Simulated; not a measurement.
Crystal: ZrAs.

```
CELL_PARAMETERS angstrom
3.10380 0.00000 0.00000
-1.55190 2.68797 0.00000
0.00000 0.00000 5.40108
ATOMIC_POSITIONS crystal
Zr 0.00000 0.00000 0.00000
As 0.00000 0.00000 0.50000
```

The cell was built by a generator and needn't be a form met in nature.

| Quantity | Value |
| --- | --- |
| Program | unnamed code |
| Task | relaxation of cell and atoms |
| Functional | PBE0 |
| Potentials or basis | built-in PAW |
| Cutoff | 420 eV (not typed: the program's choice for these potentials) |
| k mesh | 5 × 5 × 3 |
| Occupations | fermi-dirac, width 0.05 eV |
| Spin | no spin polarisation |

At the start: volume 22.53 Å³/atom.

Task: How do energy, volume and symmetry change on relaxing?

Result: It ends after 6 steps and the volume is 23.18 Å³/atom (+2.9 %); space group P6/mmm (No. 191, to 0.05 Å).

The path:
| step | energy change (eV) | largest force (eV/Å) | volume (Å³) |
| --- | --- | --- | --- |
| 1 | 0.0000 | 0.0000 | 45.06 |
| 2 | -0.0133 | 0.0000 | 48.24 |
| 3 | -0.0375 | 0.0000 | 46.46 |
| 4 | -0.0382 | 0.0000 | 46.27 |
| 5 | -0.0383 | 0.0000 | 46.36 |
| 6 | -0.0385 | 0.0000 | 46.36 |

Final structure:
```
Zr As
1.0
     3.18006    0.00000    0.00000
    -1.59003    2.75401    0.00000
     0.00000    0.00000    5.29395
Zr As
1 1
Direct
  0.00000 0.00000 0.00000
  0.00000 0.00000 0.50000
```

Caveat: the k mesh is coarse (spacing up to 0.47 Å⁻¹), so the values aren't converged, least of all with exact exchange; the plane-wave basis is chosen anew once the cell has moved, so the energies of steps on either side of that aren't comparable; the PAW data sets come from PBE, with cores solved anew for the run's functional, which leaves a small shift of forces and pressure.

Timing: the PBE0 cell relaxation behind this (2 atoms in its input) took 38 s of wall time on one NVIDIA H100 GPU, with 2 threads of AMD EPYC 7R13 (Zen 3). The host was shared, and the program was a development build.
